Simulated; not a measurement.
All numbers below come from DFT PBE, scalar-relativistic, plane waves, PAW. All cells share a 420 eV cutoff and Γ-centred k meshes spaced about 0.3 Å⁻¹ or finer (0.25 for metals, 2π included). No spin polarisation.

These are static total energies at zero pressure.

Compare these two cells of BeTeS4, each relaxed at this level.

A.

```xyz
12
Lattice="2.6595 -5.3770 0.0000 2.6595 5.3770 0.0000 0.0000 0.0000 9.1603" Properties=species:S:1:pos:R:3 pbc="T T T"
Be    2.6595    1.9676    6.8702
Be    2.6595   -1.9676    2.2901
Te    0.0000    0.0000    0.0000
Te    0.0000    0.0000    4.5801
S     2.6595    2.6929    8.9029
S     2.6595    2.6929    4.8375
S     3.9140    0.2545    6.8702
S     1.4049    0.2545    6.8702
S     2.6595   -2.6929    4.3227
S     2.6595   -2.6929    0.2574
S     1.4049   -0.2545    2.2901
S     3.9140   -0.2545    2.2901
```

B.

```xyz
6
Lattice="5.0308 0.0000 0.0000 0.0000 3.8365 0.0000 -1.2346 0.0000 6.3026" Properties=species:S:1:pos:R:3 pbc="T T T"
Be    0.0000    0.0000    0.0000
Te    1.8981    1.9183    3.1513
S     3.3536    1.9183    0.6026
S     0.4425    1.9183    5.7000
S     0.4782    0.0000    2.0094
S     3.3180    0.0000    4.2932
```

Question: Which would you expect to be lower, and how large is the difference?

Answer: B is lower, by 19 meV/atom. A has space group Cmcm (No. 63), 21.8 Å³/atom and no gap on its mesh; B has space group P2/m (No. 10), 20.3 Å³/atom and no gap. Counting S atoms around Be and Te (those within 1.25 times the shortest such distance or 1.15 times the sum of covalent radii, 1.27 where that leaves under three; a plus sign parts nearer from farther groups), A has Be 4, Te 6 and B has Be 2, Te 4+2. B holds S–S pairs (shortest 2.06 Å); in A the shortest S–S distance is 2.51 Å, near bonding range too. The denser one is the lower, and pressure would at first widen the difference. In A, Be has 4 S at 2.12–2.16 Å; Te has 6 S at 2.70 Å; S on its first site has 1 Be at 2.16 Å, 1 Te at 2.70 Å and 2 S at 2.71 Å; 1 more site not described. In B, Be is surrounded by 2 S at 2.07 Å and 4 S at 2.62 Å; Te is surrounded by 4 S at 2.65 Å and 2 S at 2.94 Å; around S on its first site lie 1 S at 2.06 Å, 2 Be at 2.62 Å and 1 Te at 2.94 Å; 1 more site not described. Both come from trial cells of a structure search, whose lowest cell (P2/c, 29.7 Å³/atom) lies 164 meV/atom below the lower of the two.

For metals, differences of a few meV/atom aren't resolved. These runs have no spin–orbit coupling, which can matter for Te. Cells relaxed within their symmetry can be saddle points. Some structure types and database cells were kept out of the candidates from the start, so a known form may be missing.

Run times: 3 of the runs behind this (PBE cell relaxation; inputs of 6 to 12 atoms) needed 1.8 to 5.2 min of wall time each, on 1 to 4 threads of AMD EPYC 7R43 (Zen 3). Launch command of the longest: `dft run input.yaml --threads 1 --pin off --max-ram 2560MiB --backend cpu --events-out ev --progress --plain --runs-dir out`. The hosts were shared, and the program was a development build.
